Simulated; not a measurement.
# Ionic part of the dielectric constant of InF, mode by mode

Theory: DFT PBE, scalar-relativistic, plane waves, PAW. Settings: 420 eV plane-wave cutoff, Γ-centred 12×12×12 mesh, fixed occupations. No spin polarisation. Phonons by linear response, acoustic sum rule imposed.

Space group R3m (No. 160), trigonal, a = 3.639 Å, c = 13.379 Å. Around In lie 3 F at 2.45 Å; around F lie 3 In at 2.45 Å.

The structure comes from a generated guess, relaxed at this level; another structure or a mixture of phases may lie lower. No dispersion correction is applied, so modes and constants that involve weak contacts between layers, chains or molecules come out too soft.

The primitive cell has V = 51.15 Å³ and ε∞,zz = 3.282. Each polar mode adds Δε = (4.92064×10⁷/V)·S/ν² along z, with S its oscillator strength in e²/amu, ν in cm⁻¹ and V in Å³.

Question: From these modes, find each Δε and ε0,zz.
```tsv
ν (cm⁻¹)	S_zz (e²/amu)
220.74	0.1059
```

Answer:
```csv
ν (cm⁻¹),Δε
220.74,2.09
```

The sum is 2.09, so ε0,zz = 5.37; the run's tensor has 5.37.

Question: Where do the longitudinal modes lie for a wave vector along z?

Answer: At 282.45 cm⁻¹. The Lyddane–Sachs–Teller product Π(ν_LO/ν_TO)² = 1.64 agrees with ε0/ε∞ = 1.64.

The PBE phonon run behind this took 6.4 min on one thread of Arm Neoverse V1, with a peak memory of 1.4 GiB. The command was `dft run input.yaml --threads 1 --pin off --max-ram 2048MiB --backend cpu --events-out ev --progress --plain --runs-dir out`. The host was shared, and the program was a development build.
